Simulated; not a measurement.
**Surface calculation: hcp Ti (0001), 5 layers**

The slab is cut from the hcp crystal, the stable phase, as relaxed on PAW files (17.33 Å³/atom), with 16 Å of vacuum and a dipole correction:

```
CELL_PARAMETERS angstrom
2.93608 0.00000 0.00000
-1.46804 2.54272 0.00000
0.00000 0.00000 25.28290
ATOMIC_POSITIONS crystal
Ti 0.00000 0.00000 0.31642
Ti 0.33333 0.66667 0.40821
Ti 0.00000 0.00000 0.50000
Ti 0.33333 0.66667 0.59179
Ti 0.00000 0.00000 0.68358
```

Level of theory: DFT with r²SCAN, scalar-relativistic, in the program; a Γ-centred 16×16×1 k mesh, Fermi–Dirac smearing of 0.1 eV, no spin polarisation. LAPW: all electrons, basis error target 1 meV/atom; PAW: frozen-core files, cutoff 500 eV.

The bulk energy comes from a cell in the slab's orientation on a 16×16×9 mesh. The surface energy is (E(slab) − N·E(bulk))/2A at zero smearing, the mean of both faces; thin slabs carry quantum-size effects.

The PAW files were made under PBE.

Task: As cut, the LAPW slab lies 2.162 eV above 5 atoms of bulk. What surface energy is that?

Result: Over two faces of 7.47 Å² it is 144.8 meV/Å², and times 16.02 J/m² per eV/Å² that gives γ = 2.320 J/m².

```
method  γ as cut (J/m²)  γ relaxed (J/m²)  Φ as cut (eV)  Φ relaxed (eV)
  LAPW            2.320             2.200           4.55            4.54
   PAW            2.318             2.196           4.55            4.53
```

Task: How do the spacings between the planes relax?

Result: From the bottom face up: d12 -6.7 % of 2.321 Å, d23 +2.1 % of 2.321 Å, d34 +2.1 % of 2.321 Å, d45 -6.7 % of 2.321 Å.

Task: A field of 0.3 V/Å is applied along the normal, atoms held. What follows?

Result: LAPW finds an induced dipole of 0.1699 e·Å a cell (PAW 0.1697), that is 13.72 Å for 4πα over the area, against 9.07 Å between the outer atoms.

Task: What changes if the vacuum is set to 22 Å?

Result: LAPW then gives: no gap, work function 4.54 eV; PAW: no gap, work function 4.53 eV.

Task: In the relaxed 1×1 cell, replace the outer, then the middle Ti by V, which changes a whole layer. What shift does this Z+1 picture give?

Result: E(outer) − E(middle) = +0.11 eV by LAPW and +0.11 eV by PAW; a positive value puts the surface line at higher binding energy.

Timing: 14 timed runs behind this (inputs of 2 to 5 atoms) took 4 to 95 s of wall time each (median 35 s), on 2 threads of Intel Xeon Platinum 8488C (Sapphire Rapids). Launch command: `dft run input.yaml --threads 2 --pin off --max-ram 4096MiB --backend cpu --events-out ev --progress --plain --runs-dir out`. The hosts were shared, so the times are rough. The program was a development build.
